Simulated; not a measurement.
Level of theory: DFT PBE, scalar-relativistic, plane waves, PAW. Settings: cutoff 420 eV, Γ-centred meshes spaced at most about 0.3 Å⁻¹, and about 0.25 Å⁻¹ or finer for metals (2π included), Gaussian smearing. No spin polarisation.

Each guess is relaxed in cell and atoms at zero pressure, on a coarse mesh first where it starts far from rest and then on a converged one. The steps can't lower the symmetry of the start, but it can rise. Energies are static (0 K, no zero-point motion).

Two unrelaxed guesses for HfPdSe₄:

A.

```yaml
crystal:
  lattice:
    - [0.00000, 4.04919, 4.04919]
    - [4.04919, 0.00000, 4.04919]
    - [4.04919, 4.04919, 0.00000]
  atoms:
    - { symbol: Hf, position: [0.00000, 0.00000, 0.00000] }
    - { symbol: Pd, position: [0.75000, 0.75000, 0.75000] }
    - { symbol: Se, position: [0.37534, 0.37534, 0.87397] }
    - { symbol: Se, position: [0.87397, 0.37534, 0.37534] }
    - { symbol: Se, position: [0.37534, 0.87397, 0.37534] }
    - { symbol: Se, position: [0.37534, 0.37534, 0.37534] }
```

B.

```yaml
crystal:
  lattice:
    - [-3.43951, 3.43951, 2.75841]
    - [3.43951, -3.43951, 2.75841]
    - [3.43951, 3.43951, -2.75841]
  atoms:
    - { symbol: Hf, position: [0.50000, 0.50000, 0.00000] }
    - { symbol: Pd, position: [0.00000, 0.00000, 0.00000] }
    - { symbol: Se, position: [0.91297, 0.41297, 0.82594] }
    - { symbol: Se, position: [0.58703, 0.08703, 0.17406] }
    - { symbol: Se, position: [0.08703, 0.91297, 0.50000] }
    - { symbol: Se, position: [0.41297, 0.58703, 0.50000] }
```

Task: Where do they end, and which end is lower?

Result: B ends lower, by 0.95 eV/atom. A: F-43m at 22.1 Å³/atom → F-43m at 20.3 Å³/atom; B: I422 at 21.8 Å³/atom → I422 at 20.1 Å³/atom. Counting Se atoms around Hf and Pd (those within 1.25 times the shortest such distance or 1.15 times the sum of covalent radii; the shortest distance is added where it is long for a bond), the end of A has Hf 12, Pd 12 from 3.3 Å and the end of B has Hf 8, Pd 8. End of A. Conventional cell: a = 7.863 Å. Around Hf lie 12 Se at 3.26 Å and 4 Pd at 3.40 Å; around Pd lie 12 Se at 3.26 Å and 4 Hf at 3.40 Å; Se has 6 Se at 2.78 Å, 3 Pd at 3.26 Å and 3 Hf at 3.26 Å. End of B. Conventional cell: a = 6.180 Å, c = 6.326 Å. Around Hf lie 8 Se at 2.79 Å and 2 Pd at 3.16 Å; around Pd lie 8 Se at 2.79 Å and 2 Hf at 3.16 Å; Se is surrounded by 2 Hf at 2.79 Å, 2 Pd at 2.79 Å and 1 Se at 2.96 Å.

Ends held by symmetry can be saddle points. Neither end is the lowest form computed: that has space group P-3m1 (No. 164) and lies 0.37 eV/atom below the better end. These runs have no spin–orbit coupling, which can matter for Hf. Some candidate types were left out of the draw beforehand, so a known form may be missing.
